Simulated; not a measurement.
The elements of this relaxed trial crystal are hidden behind letters.

```
lattice vectors (Å)
  -1.6372    1.6372    6.8577
   1.6372   -1.6372    6.8577
   1.6372    1.6372   -6.8577
fractional positions
X 0.6663 0.6663 0.0000
X 0.3337 0.3337 0.0000
Z 0.0000 0.0000 0.0000
Q 0.5845 0.0845 0.5000
Q 0.2500 0.7500 0.5000
Q 0.9155 0.4155 0.5000
```

Computed with DFT PBE, scalar-relativistic, plane waves, PAW. Cutoff 420 eV, Γ-centred 12×12×12 mesh (6-atom cell), Gaussian smearing of 0.02 eV, no spin polarisation.

```
Space group                                 : I-4m2 (No. 119)
Conventional cell                           : a = 3.274 Å, c = 13.715 Å
Volume per atom                             : 12.25 Å³
Density                                     : 3.66 g/cm³
Energy over the elements                    : −2.204 eV/atom
Gap on the 12×12×12 mesh of the 6-atom cell : 2.24 eV
```

Energies are uncorrected and count from the elements' standard states at the same level.

Question: X is an s-block element of period 3, Z is a d-block element of period 4 and Q is a p-block element of period 2. Which elements are they?

Answer: X = Mg, Z = Zn, Q = O, so the formula is Mg2ZnO3. Density times volume gives a mean mass of 3.66 × 12.25/1.6605 = 27.0 u per atom, and this set has 27.0 u. Mg has 4 O at 1.98–2.00 Å; Zn has 4 O at 2.01 Å; around O on a site of symmetry 2mm lie 2 Mg at 1.98 Å and 2 Zn at 2.01 Å; 1 more site not described. Other sets within the hints have nearly the same mass, so mass alone doesn't settle it; this one was computed.

Kohn–Sham gaps at this level usually fall short of measured ones. A structure relaxed within its symmetry needn't be a true minimum.

Wall times with 6 atoms in the input, where recorded: PBE single point, 2.1 s; PBE cell relaxation, 15 s. They ran on 4 threads of Intel Xeon Platinum 8488C (Sapphire Rapids). Launch command: `dft run input.yaml --threads 4 --pin off --max-ram 8192MiB --backend cpu --events-out ev --progress --plain --runs-dir out`. This isn't a like-for-like benchmark. The hosts were shared with other jobs. The program was a development build.
